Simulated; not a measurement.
**Al₄Ni₃Pd: computed properties**

These are results of an electronic-structure code, DFT PBE, scalar-relativistic, plane waves, PAW, not measurements.

Plane waves to 420 eV, a k mesh through Γ of 6×6×14 on the computed 8-atom cell and Gaussian smearing (0.10 eV); no spin polarisation.

The structure is relaxed at this level of theory with its symmetry kept, and needn't be the ground state of this composition.

```yaml
crystal:
  lattice:
    - [5.88946, 0.00000, 0.00000]
    - [0.00000, 5.88946, 0.00000]
    - [0.00000, 0.00000, 2.94076]
  atoms:
    - { symbol: Al, position: [0.25940, 0.74060, 0.00000] }
    - { symbol: Al, position: [0.25940, 0.25940, 0.00000] }
    - { symbol: Al, position: [0.74060, 0.74060, 0.00000] }
    - { symbol: Al, position: [0.74060, 0.25940, 0.00000] }
    - { symbol: Ni, position: [0.50000, 0.00000, 0.50000] }
    - { symbol: Ni, position: [0.50000, 0.50000, 0.50000] }
    - { symbol: Ni, position: [0.00000, 0.50000, 0.50000] }
    - { symbol: Pd, position: [0.00000, 0.00000, 0.50000] }
```

```json
{"Space group": "P4/mmm (No. 123)", "Volume per atom": "12.75 Å³", "Formation energy from the elements' standard states (uncorrected)": "-0.689 eV/atom", "Kohn–Sham band gap": "none (metal)", "Density of states at the Fermi level": "3.2 states/eV per cell", "Orbital (Löwdin) character within 0.5 eV of the Fermi level": "Ni 3d 50 %, Al 3p 31 %, unprojected 5 %", "Bader charge by site (e)": "Al (4 in the cell) 1.64, Ni (2 in the cell) -1.43, Ni (1 in the cell) -1.86, Pd (1 in the cell) -1.83"}
```

A magnetic start lost its moments in a first run, so spin was left out; other magnetic orders weren't tried.

The cell was found from a structure generator's guess, not taken from experiment. Löwdin shares on free-atom orbitals overweight diffuse shells.

Wall-clock times with 8 atoms in the input, where recorded: PBE single point (2 runs), 27 s to 1.8 min each; PBE cell relaxation, 1.7 min. They ran on one thread of Intel Xeon Platinum 8488C (Sapphire Rapids). Launch command: `dft run input.yaml --threads 1 --pin off --max-ram 2560MiB --backend cpu --events-out ev --progress --plain --runs-dir out`. This isn't a like-for-like benchmark. The hosts were shared with other jobs. The program was a development build.
